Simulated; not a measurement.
Here is an unrelaxed guess for Be4Tl.

```cif
data_structure
_symmetry_space_group_name_H-M 'I-43m'
_symmetry_Int_Tables_number 217
_cell_length_a 5.2751
_cell_length_b 5.2751
_cell_length_c 5.2751
_cell_angle_alpha 90.000
_cell_angle_beta 90.000
_cell_angle_gamma 90.000
_cell_volume 146.79
loop_
_atom_site_label
_atom_site_type_symbol
_atom_site_symmetry_multiplicity
_atom_site_Wyckoff_symbol
_atom_site_fract_x
_atom_site_fract_y
_atom_site_fract_z
_atom_site_occupancy
Be1 Be 8 c 0.32875 0.67125 0.32875 1
Tl1 Tl 2 a 0.00000 0.00000 0.00000 1
```

These are results of DFT PBE, scalar-relativistic, plane waves, PAW, not measurements. Cutoff 420 eV; k points 6×6×6 on the computed 5-atom cell (Γ-centred); Gaussian smearing, width 0.10 eV; no spin polarisation.

Energies over the elements count from the elements' standard structures at the same level, with no fitted energy shifts.

Task: Estimate its pressure, forces and energy as it stands.

Result: The pressure is 106.9 GPa (it wants to expand), the largest force is 25.99 eV/Å, and the energy is +6.50 eV/atom against the elements. The shortest distance is 1.56 Å, so close that the PAW spheres overlap strongly and these values are rough.

Task: How much does it gain on relaxing, and where does it end?

Result: Relaxing gains about 5.2 eV/atom (the start's value is from the coarse mesh, so the gain is rough) in 10 ionic steps and ends at +1.32 eV/atom on the finer mesh. The symmetry goes from I-43m (No. 217) to Im-3m (No. 229). The volume per atom grows by 12.1 %, from 14.7 to 16.5 Å³. The shortest distance goes from 1.56 Å (Be–Tl) to 2.37 Å (Be–Tl). Conventional cell: a = 5.480 Å. Be has 2 Tl at 2.37 Å and 6 Be at 2.74 Å; Tl has 8 Be at 2.37 Å.

The last run used a 10×10×10 mesh for its 5-atom cell and Gaussian smearing of 0.10 eV. Spin–orbit coupling, which can matter for Tl, is left out. The relaxation can't lower the symmetry of the start. A structure relaxed within its symmetry needn't be a true minimum.

Wall-clock times with 5 atoms in the input, where recorded: PBE single point, 2.5 s; PBE cell relaxation (2 runs), 13 to 18 s each. They ran on one thread of Arm Neoverse V2. Launch command: `dft run input.yaml --threads 1 --pin off --max-ram 2048MiB --backend cpu --events-out ev --progress --plain --runs-dir out`. Each time covers all that its run computed. The hosts were shared, so the times are rough. The program was a development build.
